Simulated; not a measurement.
## Choice of functional: LuBi

```
Lu Bi
1.0
     0.00000    3.11766    3.11766
     3.11766    0.00000    3.11766
     3.11766    3.11766    0.00000
Lu Bi
1 1
Direct
  0.00000 0.00000 0.00000
  0.50000 0.50000 0.50000
```

Atom numbers follow the list: Lu1, Bi2.

Conventional cell: a = 6.235 Å, b = 6.235 Å, c = 6.235 Å, α = 90.00°, β = 90.00°, γ = 90.00°. Lu (atom 1) is surrounded by 6 Bi at 3.12 Å. Bi (atom 2) is surrounded by 6 Lu at 3.12 Å.

The structure comes from a relaxation in the same program, started in the rocksalt type, and has space group Fm-3m. Whether it is a known phase or the ground state wasn't checked.

Spin–orbit coupling is left out, though it moves levels of the heavy atoms by tenths of an eV or more.

One fixed cell is solved with several functionals by PAW (frozen-core files), scalar-relativistically. A positive pressure means that the functional wants a larger cell.

The PAW files were made with PBE; their cores are remade for each functional.

Sampling and basis: a Γ-centred 10×10×10 k mesh, Fermi–Dirac smearing of 0.08 eV, cutoff 420 eV, no spin polarisation.

Cutoffs: PBE 420 eV, LDA 420 eV, PBEsol 420 eV, r²SCAN 500 eV.

Task: One of the runs gave P (GPa) = -2.77, lowest level at Γ above −25 eV, from the valence-band top or, without a gap, the Fermi level (eV) = -22.14. Which setting was it?
A. r²SCAN
B. PBEsol
C. LDA
D. PBE

Result: B. The full set:
```
setting  P (GPa)  lowest level at Γ above −25 eV, from the valence-band top or, without a gap, the Fermi level (eV)
    PBE    -0.02                                                                                             -22.20
    LDA    -4.73                                                                                             -22.09
 PBEsol    -2.77                                                                                             -22.14
 r²SCAN    -0.97                                                                                             -22.93
```

Cost: 4 timed runs behind this (inputs of 2 atoms) took 6.2 to 26 s of wall time each, on one thread of Intel Xeon Platinum 8259CL (Skylake/Cascade Lake), where recorded. Launch command of the longest: `dft run input.yaml --threads 1 --pin off --max-ram 2048MiB --backend cpu --events-out ev --progress --plain --runs-dir out`. Some hosts were shared, so the times are rough. The program was a development build.
